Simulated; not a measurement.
All numbers below come from an electronic-structure code, DFT PBE, scalar-relativistic, plane waves, PAW. Settings: cutoff 420 eV, Γ-centred meshes spaced at most about 0.3 Å⁻¹, and about 0.25 Å⁻¹ or finer for metals (2π included), Gaussian smearing. No spin polarisation.

Temperature and zero-point effects are left out.

Compare these two cells of Sr5AlO2, each relaxed at this level.

A. Space group P-3m1 (No. 164), trigonal, a = 3.841 Å, c = 18.283 Å. Sr on a site of symmetry -3m is surrounded by 6 O at 2.66 Å and 12 Sr at 3.68–3.84 Å; Sr on a site of symmetry 3m has 3 O at 2.66 Å, 9 Sr at 3.68–3.84 Å and 3 Sr at 4.33 Å; Sr on a second site of symmetry 3m has 3 Al at 3.33 Å, 6 Sr at 3.84 Å and 3 Sr at 4.33 Å; Al has 6 Sr at 3.33 Å and 6 Al at 3.84 Å; O is surrounded by 6 Sr at 2.66 Å.

B. Space group I4/m (No. 87), tetragonal, a = 9.753 Å, c = 6.456 Å. Sr on a site of symmetry m has 2 O at 2.38 Å, 1 Al at 3.37 Å, 1 Sr at 3.50 Å and 4 Sr at 4.07 Å; Sr on a site of symmetry 4/m is surrounded by 2 Al at 3.23 Å; Al is surrounded by 6 Sr at 3.23–3.37 Å; O is surrounded by 4 Sr at 2.38 Å.

**Question.** Which form is favoured at zero pressure, and by what margin per atom?

**Answer.** B is lower, by 64 meV/atom. A has space group P-3m1 (No. 164), 29.2 Å³/atom and no gap on its mesh; B has space group I4/m (No. 87), 38.4 Å³/atom and no gap. Counting Al or Sr atoms around O (for each partner element, those within 1.25 times its shortest distance or 1.15 times the sum of covalent radii, where it is the nearest in units of that sum or under 1.3), A has O 6 and B has O 4. The lower one is the more open, so pressure narrows the difference. Both come from invented guesses. The lowest form computed isn't among them: it has space group Cmmm (No. 65), 27.4 Å³/atom and lies 28 meV/atom below the best shown.

In P-3m1, I4/m an odd number of electrons in the primitive cell allows no gap without spin; a larger cell or a magnetic state could open one. A magnetic state wasn't ruled out in cells without spin, among them P-3m1, I4/m. Cells relaxed within their symmetry can be saddle points. Some candidate types were left out of the draw beforehand, so a known form may be missing.
